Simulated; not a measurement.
**BeH2: stable or not**

The structure comes from a generated guess, relaxed at this level; another structure or a mixture of phases may lie lower.

The calculation used DFT PBE, scalar-relativistic, plane waves, PAW. Cutoff 420 eV, Γ-centred 6×6×4 mesh (12-atom cell), Gaussian smearing of 0.02 eV, no spin polarisation.

```
CELL_PARAMETERS angstrom
3.49468 -2.10407 0.00000
3.49468 2.10407 0.00000
-2.27568 0.00000 6.73353
ATOMIC_POSITIONS crystal
Be 0.15416 0.59477 0.87527
Be 0.59477 0.15416 0.37527
Be 0.54166 0.95803 0.00039
Be 0.95803 0.54166 0.50039
H 0.25825 0.86589 0.02339
H 0.86589 0.25825 0.52339
H 0.42945 0.21264 0.86716
H 0.61113 0.82432 0.41886
H 0.82432 0.61113 0.91886
H 0.21264 0.42945 0.36716
H 0.11030 0.69496 0.68986
H 0.69496 0.11030 0.18986
```

Formation energies are uncorrected and refer to the elements' standard structures at the same level (H₂ as a molecule).

Q: These tests were run: energy against the elements; phonons on a 2×2×1 q mesh. What do they show?

A:

```tsv
test	result
energy against the elements	−0.049 eV/atom
phonons on a 2×2×1 q mesh	no imaginary mode on the mesh
```

It fails none of these tests. Other phases of the system weren't compared here, so this isn't yet thermodynamic stability.

With hydrogen, zero-point motion can shift formation energies by some tens of meV/atom. The run for the phonons used a 6×6×4 k mesh.

Wall time of the runs, where recorded: PBE single point (12 atoms), 5 s; PBE cell relaxation (12 atoms), 24 s; PBE phonon run, 11 min. They ran on one thread of Arm Neoverse V2. Launch command: `dft run input.yaml --threads 1 --pin off --max-ram 2560MiB --backend cpu --events-out ev --progress --plain --runs-dir out`. The times give a sense of scale, and aren't a controlled comparison. The hosts were shared with other jobs. The program was a development build.
